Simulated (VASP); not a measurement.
# PbS: screened Coulomb integrals of an active space by constrained RPA, by bond length

PbS, molecule in box, 2 atoms in the cell. PBE, constrained RPA for the effective Coulomb interaction; PAW potentials S_GW, Pb_d_GW (PBE set).

| Bond length | Target states | Empty bands asked for | Screened Coulomb integral, mean over all pairs of target states (eV) | Bare Coulomb integral, mean over all pairs (eV) | Time (s) |
|---|---|---|---|---|---|
| 2.058 Å, 0.90 times the bond of the free molecule (measured, or relaxed with PBE0-D4) | HOMO to LUMO+1 | 193 | 6.17 | 7.53 | 35 |
| 2.287 Å, 1.00 times the bond of the free molecule (measured, or relaxed with PBE0-D4) | HOMO-1 to LUMO+1 | 198 | 6.20 | 7.82 | 36 |
| 2.401 Å, 1.05 times the bond of the free molecule (measured, or relaxed with PBE0-D4) | HOMO-1 to LUMO+1 | 200 | 6.10 | 7.72 | 37 |
| 2.516 Å, 1.10 times the bond of the free molecule (measured, or relaxed with PBE0-D4) | HOMO-1 to LUMO+1 | 202 | 6.01 | 7.64 | 36 |
| 2.744 Å, 1.20 times the bond of the free molecule (measured, or relaxed with PBE0-D4) | HOMO-1 to LUMO+1 | 206 | 5.84 | 7.48 | 41 |
| 2.973 Å, 1.30 times the bond of the free molecule (measured, or relaxed with PBE0-D4) | HOMO-1 to LUMO+1 | 211 | 5.68 | 7.34 | 44 |

Limits: row 1: bands 12 and 13 have equal energies, and equal levels are mixed arbitrarily, so single integrals with them aren't fixed; rows 2, 3, 4, 5, 6: bands 10 and 11 have equal energies; bands 12 and 13 have equal energies, and equal levels are mixed arbitrarily, so single integrals with them aren't fixed.

## Input of the first row

INCAR.step1:
```
ENCUT = 350
PREC = Accurate
ISMEAR = -1
SIGMA = 0.02
LASPH = True
EDIFF = 1E-7
GGA = PE
ALGO = Normal
NELM = 150
LWAVE = True
LCHARG = False
```

INCAR.step2, as INCAR.step1 but for:
```
- NELM = 150
+ NELM = 40
+ NELMIN = 12
+ NBANDS = 204
+ LOPTICS = True
```

INCAR.step3:
```
ENCUT = 350
PREC = Accurate
ISMEAR = -1
SIGMA = 0.02
LASPH = True
GGA = PE
ALGO = CRPA
NBANDS = 204
ENCUTGW = 80
PRECFOCK = Fast
LOCALIZED_BASIS = BLOCH
LWAVE = False
LCHARG = False
NCRPA_BANDS = 11 12 13
NTARGET_STATES = 11 12 13
```

KPOINTS:
```
k-points
0
Gamma
  1 1 1
```

POSCAR:
```
PbS
1.0
    8.0000000000      0.0000000000      0.0000000000
    0.0000000000      8.0000000000      0.0000000000
    0.0000000000      0.0000000000     10.0600000000
S Pb
1 1
Direct
    0.5000000000      0.5000000000      0.3977049400
    0.5000000000      0.5000000000      0.6022950600
```

Commands (each step's output is kept before the next begins):
```
cat potpaw_PBE.64/S_GW/POTCAR potpaw_PBE.64/Pb_d_GW/POTCAR > POTCAR
cp INCAR.step1 INCAR
mpirun -np 4 vasp_std > vasp.out
cp INCAR.step2 INCAR
mpirun -np 4 vasp_std > vasp.out
cp INCAR.step3 INCAR
mpirun -np 4 vasp_std > vasp.out
```

VASP 6.6.1 took 35 s on 4 cores (Intel Xeon Platinum 8375C @ 2.90GHz (Ice Lake)), a shared host.
